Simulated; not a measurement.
Input and command of a calculation (plane waves; scalar-relativistic PAW potentials unless the input names others):

```yaml
crystal:
  lattice:
    - [-2.2053443358, 2.2053443358, 4.9034230657]
    - [2.2053443358, -2.2053443358, 4.9034230657]
    - [2.2053443358, 2.2053443358, -4.9034230657]
  atoms:
    - { symbol: Ba, position: [0.5, 0.5, 0.0] }
    - { symbol: P, position: [0.75, 0.25, 0.5] }
    - { symbol: P, position: [0.25, 0.75, 0.5] }
    - { symbol: Ir, position: [0.1508643014, 0.1508643014, 0.0] }
    - { symbol: Ir, position: [0.8491356986, 0.8491356986, 0.0] }
basis:
  ecutwfc: 420
kpoints:
  mp_grid: { grid: [12, 12, 12] }
hamiltonian:
  xc: pbe
scf:
  occupations: { method: gaussian, width: 0.1 }
  max_iter: 1
output:
  forces: true
  eigenvalues: true
  stress: true
```

```bash
dft run input.yaml --threads 1 --pin off --max-ram 2560MiB --backend cpu --events-out ev --progress --plain --runs-dir out
```

Abridged log:
```
Pseudopotentials: kind: paw
Pseudopotential: Ba, paw, valence charge 10, recommended cutoff 420 eV (normal)
Pseudopotential: P, paw, valence charge 5, recommended cutoff 420 eV (normal)
Pseudopotential: Ir, paw, valence charge 17, recommended cutoff 420 eV (normal)
Functional definition: PBE
Crystal: 5 atoms, lattice volume = 95.392 Å³
Basis set: ecut = 420 eV, 1889 PW (Γ), exchange–correlation on 80×80×80 points (8 copies of the dense FFT grid, shifted against one another)
Bands: 33, of which v1, the nominal top of the filled ones, is band 27 counted from 1 (26 counted from 0)
Symmetry: 16 space group operations
Space group: I4/mmm (ITA 139), of the structure as read, at distance tolerance 4.6e-5 Å
k-points: 163 of 1728
Initial density: superposition of atomic densities (neutral atoms: chi_scale 0, normalization atom), corrected by the library's trained network
Initial wavefunctions: pseudopotential atomic-orbital guess
Functional: x = pbe(κ = 0.804, μ = 0.21951497), c = pbe(β = 0.06672455)
SCF iter   1: F=—  HF=-31334.800808 eV  |F-HF|=—  |Δ(HF+E_count)|=         —  Δρ=6.44e-3  dr2=2.76e-2  ethr=1.77e-3  ⟨swp⟩=6.6  Hψ=63379  notcnv=0
```

What is wrong with this input?

The fault is too few SCF iterations (scf.max_iter: not typed → 1, the first being the value of the sound run). Setting it back cures it. The log, from which this was withheld above, says: «Error: did not converge after 1 iterations: dr2 = 2.76e-2 (threshold 1.00e-7), under the density mixer `msr1`, which `scf.mixing.algorithm: auto` chose by the deck's other keys (type `scf.mixing.algorithm: msr1` to keep it); raise `scf.max_iter`, which need not help a stalled SCF, or adjust the mixing (`scf.mixing`) or, under a smearing, its width (`scf.occupations.width` …» The run stopped without converging. A reference run on usual settings, whose relaxation ended at this geometry, converged, and the end of its own relaxation has pressure -0.02 GPa, largest force 0.008 eV/Å, no gap on the mesh.

The run took 17 s on 1 thread of Arm Neoverse V1 (shared host), peak memory 0.6 GiB.